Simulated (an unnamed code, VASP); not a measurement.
# Cross-check of CsH (zincblende type (invented)) between VASP and the unnamed code, part 2 of 2

Aim: how closely do two programs agree when they are given the same cell, functional and k mesh? The cell is generated by rule, not measured, and may not be a known phase. The cell is taken from a series of runs on this material, whose earlier steps may have relaxed, scaled, displaced or heated it; both programs get it as it stands.

VASP 6.6.1 and the unnamed code.

So far: The starting structure; VASP: relaxation of cell and atoms, PBE.

## (3) the unnamed code: relaxation of cell and atoms, PBE

Level of this step: the unnamed code beside VASP: Kohn-Sham DFT, plane waves, PBE (unnamed code).

The unnamed code runs on its default PAW (the set named soft_2) files.

The same cell, functional, mesh and smearing now go to the unnamed code, which takes its cutoff from its data sets.

Input file input.yaml:

```yaml
crystal:
  lattice:
    - [0.0, 3.4952577707, 3.4952577707]
    - [3.4952577707, 0.0, 3.4952577707]
    - [3.4952577707, 3.4952577707, 0.0]
  atoms:
    - { symbol: Cs, position: [0.0, 0.0, 0.0] }
    - { symbol: H, position: [0.75, 0.75, 0.75] }
kpoints:
  mp_grid: { grid: [6, 6, 6] }
hamiltonian:
  xc: pbe
scf:
  occupations: { method: gaussian, width: 0.02 }
output:
  forces: true
  stress: true
  eigenvalues: true
  write_density: true
  write_potential: true
  elf: true
  volumetric_format: npy
relax:
  adjacent_minimum: "off"
  f_tol: 0.005
  max_steps: 80
  cell: { stress_tol: 0.05 }
```

Launch:

```bash
$ dft run input.yaml --threads 2 --pin off --max-ram 5120MiB --backend cpu --events-out ev --progress --plain --runs-dir out
```

Numbers of over 12 decimals in the logs are rounded to 6 here.

What it wrote:

```text
Engine: dft, aarch64-unknown-linux-gnu
Pseudopotentials: kind: paw
Pseudopotential: Cs, paw, valence charge 9, recommended cutoff 420 eV (normal), Cs.paw
Pseudopotential: H, paw, valence charge 1, recommended cutoff 420 eV (normal), H.paw
Functional definition: PBE
  parameter kappa = 0.804
  parameter beta = 0.066725
  exchange = pbe_x(kappa = kappa, mu = beta*pi^2/3)
  correlation = pbe_c(beta = beta)
Crystal: 2 atoms, lattice volume = 85.402 Å³
Basis set: ecut = 420 eV, 1687 PW (Γ), exchange–correlation on 72×72×72 points (8 copies of the dense FFT grid, shifted against one another)
Bands: 9, of which v1, the nominal top of the filled ones, is band 5 counted from 1 (4 counted from 0)
Symmetry: 24 space group operations
Space group: F-43m (ITA 216), of the structure as read, at distance tolerance 4.4e-5 Å
k-points: 16 of 216 (time reversal used)
Non-local potential: Cs, projectors of the file, l = 0: 3, l = 1: 2, l = 2: 2, l = 3: 2
Non-local potential: H, projectors of the file, l = 0: 2, l = 1: 1
PAW form: soft (Blöchl's): semilocal exchange-correlation on the pseudo side does not see the compensation charge
PAW one-centre angular grid: Cs, 194 points (default); XC on 64 Gauss nodes
PAW one-centre angular grid: H, 110 points (default); XC on 64 Gauss nodes
Initial density: superposition of atomic densities (neutral atoms: chi_scale 0, normalization atom), corrected by the library's trained network
Initial wavefunctions: pseudopotential atomic-orbital guess
Functional: x = pbe(κ = 0.804, μ = 0.219515), c = pbe(β = 0.066725)
SCF iter   1: F=—  HF=-5686.847132 eV  |F-HF|=—  |Δ(HF+E_count)|=         —  Δρ=1.07e-3  dr2=1.64e-3  ethr=1.77e-3  ⟨swp⟩=6.2  Hψ=1226  notcnv=0
preconditioner: auto → none  [insulator: Δε(μ)=2.888 eV  Ē_g=11.057 eV  σ=0.020 eV  W_gap=1.00  n_scr=14 (ndim 8)  ℏωp=11.4 eV  f_vac=0.161  D(μ)=0.00/eV (n_scr^D=0)  ε∞_Penn≈2.1]
SCF iter   2: F=—  HF=-5686.848003 eV  |F-HF|=—  |Δ(HF+E_count)|=   8.72e-4  Δρ=4.65e-4  dr2=2.01e-4  ethr=1.64e-5  ⟨swp⟩=2.7  Hψ=401  notcnv=0
SCF iter   3: F=—  HF=-5686.848334 eV  |F-HF|=—  |Δ(HF+E_count)|=   3.31e-4  Δρ=1.35e-4  dr2=2.02e-5  ethr=2.01e-6  ⟨swp⟩=2.8  Hψ=267  notcnv=0
SCF iter   4: F=—  HF=-5686.848386 eV  |F-HF|=—  |Δ(HF+E_count)|=   5.15e-5  Δρ=2.29e-5  dr2=3.05e-7  ethr=2.02e-7  ⟨swp⟩=2.2  Hψ=246  notcnv=0
iter 5 did not close the SCF: its close was put off for the readings that it lacked (scf_convergence_deferred on its scf_iter line)
SCF iter   5: F=-5686.848386 eV  HF=-5686.848386 eV  |F-HF|=7.42e-8  |Δ(HF+E_count)|=   4.97e-7  Δρ=6.11e-6  dr2=4.77e-8  ethr=3.05e-9  ⟨swp⟩=2.2  Hψ=217  notcnv=0
SCF iter   6: F=-5686.848386 eV  HF=-5686.848386 eV  |F-HF|=3.55e-10  |Δ(HF+E_count)|=   9.11e-8  Δρ=4.33e-7  dr2=9.76e-11  ethr=4.77e-10  ⟨swp⟩=5.9  Hψ=753  notcnv=0
SCF 1 converged in 6 iterations: F = -5686.848386 eV  dr2 = 9.76e-11
  greatest PAW one-centre occupation: 0.927 electrons in one spin orbital (limit 2), on the Cs atom at site 0 (counted from 0), in its partial waves of l = 0
relax step   1: F+E_penalty+E_count = -5686.84838615 eV  Δ(F+E_penalty+E_count) = +0.000e0 eV  max|allowed force component| = 2.721e-17 eV/Å  Δτ_max = 0.0000 Å  P = +0.027 GPa  Ω = 85.402 Å³  (6 SCF iters, dr2 threshold 1.00e-7 eV, accepted)
Initial density: handed on by an earlier stage of this run
Initial wavefunctions: pseudopotential atomic-orbital guess (no wavefunctions were taken with the density)
iter 1 solved again at ethr=4.40e-7 eV; its pass at ethr=3.10e-3 eV (dr2=4.40e-5 eV) is discarded
SCF iter   1: F=—  HF=-5686.848386 eV  |F-HF|=—  |Δ(HF+E_count)|=         —  Δρ=2.77e-7  dr2=6.81e-11  ethr=4.40e-7  ⟨swp⟩=3.3  Hψ=1650  notcnv=0
eigensolver tolerance schedule: the retry pair's looser diagonalisation over-reported the residual by 645150.45 of it (diagonalisation noise at an unbounded share of the residual, at the tolerance the schedule requests for it); recorded, not acted on — ethr = c·dr2/N_el stays at c = 1.0e-1
preconditioner: auto → none  [insulator: Δε(μ)=2.881 eV  Ē_g=11.048 eV  σ=0.020 eV  W_gap=1.00  n_scr=14 (ndim 8)  ℏωp=11.4 eV  f_vac=0.176  D(μ)=0.00/eV (n_scr^D=0)  ε∞_Penn≈2.1]
SCF iter   2: F=—  HF=-5686.848386 eV  |F-HF|=—  |Δ(HF+E_count)|=   2.32e-7  Δρ=3.56e-7  dr2=5.38e-11  ethr=1.00e-12  ⟨swp⟩=3.8  Hψ=323  notcnv=0
SCF iter   3: F=-5686.848386 eV  HF=-5686.848386 eV  |F-HF|=2.64e-11  |Δ(HF+E_count)|=  9.19e-11  Δρ=1.18e-7  dr2=5.49e-12  ethr=1.00e-12  ⟨swp⟩=3.8  Hψ=655  notcnv=0
SCF 2 converged in 3 iterations: F = -5686.848386 eV  dr2 = 5.49e-12
relax step   2: F+E_penalty+E_count = -5686.84838615 eV  Δ(F+E_penalty+E_count) = -6.276e-11 eV  max|allowed force component| = 4.575e-17 eV/Å  Δτ_max = 0.0000 Å  P = +0.027 GPa  Ω = 85.402 Å³  stress off target by 2.74e-2 GPa  SCF on the basis re-selected at this cell (its energy is not comparable with the rows above)  (3 SCF iters)
basis re-selected at this cell: Δ(F+E_penalty+E_count) = -6.276e-11 eV, ΔP = -0.000 GPa vs the last step (what re-selecting the basis moved, of the pressure what is left beyond the Pulay correction that the steps carried, after the strain that the cell walked since its last selection, with what the two solves' SCF thresholds leave and, on support functions, any second-order correction that the steps lacked; it is no  [...]
SCF converged after 3 iterations
Free energy (F): -5686.848386 eV
Harris-Foulkes:  -5686.848386 eV  (|F-HF|=2.64e-11)
Internal energy: -5686.848386 eV  (E = F + TS)
E sigma→0 (E₀):  -5686.848386 eV
Fermi energy:    2.851795 eV
--- Per-component energies (eV) ---
  E_band       = -76.211889
  E_kinetic    = 155.186436
  E_local      = -338.363332  (includes V_loc(G=0)·N_el)
  E_nonlocal   = 31.434168
  E_hartree    = 117.375446
  E_xc         = -183.266997
  E_vxc        = -137.968489  (∫ρ·V_xc dr)
  E_paw        = -5067.130484  (= ΣΔE_a)
  E_vpaw       = -21.250488  (= ΣTr[D̂ρ^β])
  E_aug_tail   = -0.001080  (compensation charges beyond the density's cutoff)
  E_ewald      = -402.082543
  E_smearing   = -0.000000  (= −TS)
  E_closure    = 0.000000  (closes the sum)
  Σ components = -5686.848386   (vs F -5686.848386, Δ=0.00e0)
--- Forces (eV/Å), atoms counted from 1 ---
  atom   1  Cs     0.00000000    -0.00000000     0.00000000
  atom   2  H      0.00000000    -0.00000000     0.00000000
  max |Σ_I F_I| component: 9.35e-17 eV/Å
--- Stress (GPa, compression-positive) ---
        0.027449       0.000000      -0.000000
       -0.000000       0.027449       0.000000
       -0.000000       0.000000       0.027449
  P = ⅓ Tr σ = 0.0274 GPa (0.274 kbar)
--- Band table (eV; the first three rows and the last of 16) ---
  k-point 0: bands = ["-19.6960", "-6.3732", "-6.3732", "-6.3732", "0.3614", "5.5793", "6.4989", "6.4989", "6.4989"]
  k-point 1: bands = ["-19.6896", "-6.4790", "-6.3852", "-6.3852", "0.5948", "4.9587", "6.6453", "6.6453", "7.4557"]
  k-point 2: bands = ["-19.6768", "-6.6759", "-6.4090", "-6.4090", "0.9879", "4.8053", "6.5745", "6.5745", "7.8728"]
  k-point 15: bands = ["-19.6619", "-6.7004", "-6.5641", "-6.5057", "1.4114", "4.7255", "5.6993", "7.0154", "9.1132"]
--- Relaxed structure (1 steps of the walk, 1 accepted, 1 SCFs on fresh bases) ---
  F+E_penalty+E_count = -5686.84838615 eV   max|allowed force component| = 4.575e-17 eV/Å   (the final SCF, on the basis selected at the relaxed cell)
  cell:  # Å, volume = 85.4019 Å³
    - [0.0, 3.4952577707, 3.4952577707]
    - [3.4952577707, 0.0, 3.4952577707]
    - [3.4952577707, 3.4952577707, 0.0]
  atoms:
    - { symbol: Cs, position: [0.0, 0.0, 0.0] }
    - { symbol: H, position: [0.75, 0.75, 0.75] }
```

Wall time 3.4 s (2 threads of Arm Neoverse N1, shared host).

## (4) Comparison

Known differences besides the potentials themselves: the cutoff is 420 eV in the unnamed code and 600 eV in VASP; the unnamed code adds a Pulay correction to the stress that steers its cell, VASP none. Total energies have different zeros and are not compared.

Compared:

| quantity | unnamed code | VASP | difference |
| --- | --- | --- | --- |
| volume (Å³) | 85.40 | 85.89 | -0.57 % |
| edge a after relaxation, in the typed setting (Å) | 4.943 | 4.952 | -0.19 % |

## (5) Summary of results

```yaml
difference_in_volume_relaxation_of_cell_and_atoms_pbe: -0.57 %
```

**Reading.** The difference in volume is -0.57 % (relaxation of cell and atoms, PBE), within the 1.2 % picked in this series as the mark of a large difference, as far as the stopping tolerances let one tell. Such differences can come from data sets, numerical settings and the points named under the comparisons, not from the functional's error against experiment.

[Lines on the potential files, build, host, timing and source positions are cut from VASP's logs without a mark.]

[Logs are printed without paths, hosts, clocks, repeated set-up lines and the standing remarks that a program may print on its own settings, such as how far it seeks lower states.]

[Hosts, paths, dates, database ids (printed as entryN), source tags and the programs' standing remarks are cut or masked in the printed files.]

[VASP runs that did not converge can be left out without a line of their own.]
